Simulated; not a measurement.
The elements of this relaxed trial crystal are hidden behind letters.

```
lattice vectors (Å)
   2.5600   -6.1457    0.0000
   2.5600    6.1457    0.0000
   0.0000    0.0000   12.0634
fractional positions
X 0.8454 0.1546 0.0490
X 0.8454 0.1546 0.4510
X 0.1546 0.8454 0.5490
X 0.1546 0.8454 0.9510
Z 0.1976 0.8024 0.2500
Z 0.8024 0.1976 0.7500
Q 0.0460 0.9540 0.1130
Q 0.0460 0.9540 0.3870
Q 0.9540 0.0460 0.6130
Q 0.9540 0.0460 0.8870
Q 0.6782 0.3218 0.9492
Q 0.6782 0.3218 0.5508
Q 0.3218 0.6782 0.0508
Q 0.3218 0.6782 0.4492
Q 0.7745 0.2255 0.2500
Q 0.2255 0.7745 0.7500
```

Method: DFT PBE, scalar-relativistic, plane waves, PAW. Cutoff 420 eV, Γ-centred 6×6×4 mesh (16-atom cell), Gaussian smearing of 0.02 eV, no spin polarisation.

```
Space group                               : Cmcm (No. 63)
Conventional cell                         : a = 5.120 Å, b = 12.291 Å, c = 12.063 Å
Volume per atom                           : 23.72 Å³
Density                                   : 3.74 g/cm³
Energy over the elements                  : −0.179 eV/atom
Gap on the 6×6×4 mesh of the 16-atom cell : 0.59 eV
```

Energies are uncorrected and count from the elements' standard states at the same level.

Q: X is a p-block element of period 4, Z is a p-block element of period 5 and Q is a p-block element of period 3. Which elements are they?

A: X = Ga, Z = Te, Q = S, so the formula is Ga2TeS5. Density times volume gives a mean mass of 3.74 × 23.72/1.6605 = 53.4 u per atom, and this set has 53.4 u. Around Ga lie 2 S at 2.37–2.38 Å and 4 S at 2.58 Å; around Te lie 2 S at 2.49 Å and 4 S at 2.73–2.85 Å; S on a site of symmetry m has 1 Ga at 2.37 Å, 1 Te at 2.49 Å and 1 Ga at 2.58 Å; 2 more sites not described. Other sets within the hints have nearly the same mass, so mass alone doesn't settle it; this one was computed.

These runs have no spin–orbit coupling, which can matter for Te. Kohn–Sham gaps at this level usually fall short of measured ones. The missing spin–orbit coupling can work the other way here. A structure relaxed within its symmetry needn't be a true minimum. Another cell of the same search, in P3m1, lies 157 meV/atom lower, so this cell isn't the stable form at this level.

Run times: 3 of the runs behind this (PBE cell relaxation; inputs of 8 to 16 atoms) took 78 s to 6.2 min of wall time each, on one thread of Intel Xeon Platinum 8488C (Sapphire Rapids). Launch command: `dft run input.yaml --threads 1 --pin off --max-ram 2560MiB --backend cpu --events-out ev --progress --plain --runs-dir out`. The hosts were shared with other jobs. The program was a development build.
